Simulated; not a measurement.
Method: DFT PBE, scalar-relativistic, plane waves, PAW. Settings: cutoff 420 eV, Γ-centred meshes spaced at most about 0.3 Å⁻¹, and about 0.25 Å⁻¹ or finer for metals (2π included), Gaussian smearing. No spin polarisation.

Each guess is relaxed in cell and atoms at zero pressure, on a coarse mesh first where it starts far from rest and then on a converged one. The steps can't lower the symmetry of the start, but it can rise. Energies are static (0 K, no zero-point motion).

Two unrelaxed guesses for Nb5O:

A.

```
Nb O
1.0
     5.11071    0.00000    0.00000
    -2.55535    4.42600    0.00000
     0.00000    0.00000    4.26870
Nb O
5 1
Direct
  0.33333 0.66667 0.00000
  0.66667 0.33333 0.00000
  0.50000 0.00000 0.50000
  0.50000 0.50000 0.50000
  0.00000 0.50000 0.50000
  0.00000 0.00000 0.00000
```

B.

```
Nb O
1.0
     3.07469    0.00000    0.00000
    -1.53734    2.66276    0.00000
     0.00000    0.00000   14.65086
Nb O
5 1
Direct
  0.00000 0.00000 0.83634
  0.66667 0.33333 0.66780
  0.00000 0.00000 0.50000
  0.66667 0.33333 0.33220
  0.00000 0.00000 0.16366
  0.66667 0.33333 0.00000
```

**Question.** Which guess leads to the lower structure, and by how much?

**Answer.** B ends lower, by 1.48 eV/atom. A: P6/mmm at 16.1 Å³/atom → P6/mmm at 19.5 Å³/atom; B: P-6m2 at 20.0 Å³/atom → P-6m2 at 16.3 Å³/atom. Counting Nb atoms around O (those within 1.25 times the shortest such distance or 1.15 times the sum of covalent radii; a plus sign parts nearer from farther groups; the shortest distance is added where it is long for a bond), the end of A has O 6+12 from 3.0 Å and the end of B has O 6. End of A. Conventional cell: a = 5.212 Å, c = 4.961 Å. Nb on a site of symmetry -6m2 has 9 Nb at 2.90–3.01 Å and 3 O at 3.01 Å; Nb on a site of symmetry mmm has 4 Nb at 2.61 Å and 4 Nb at 2.90 Å; O has 6 Nb at 3.01 Å and 12 Nb at 3.60 Å. End of B. Conventional cell: a = 2.895 Å, c = 13.439 Å. Nb on a site of symmetry 3m has 3 O at 2.28 Å and 10 Nb at 2.89–3.09 Å; Nb on a second site of symmetry 3m has 12 Nb at 2.89–3.10 Å; O has 6 Nb at 2.28 Å and 6 O at 2.89 Å; 1 more site not described.

Ends held by symmetry can be saddle points. A magnetic state wasn't ruled out in cells without spin, among them P-6m2, P6/mmm.
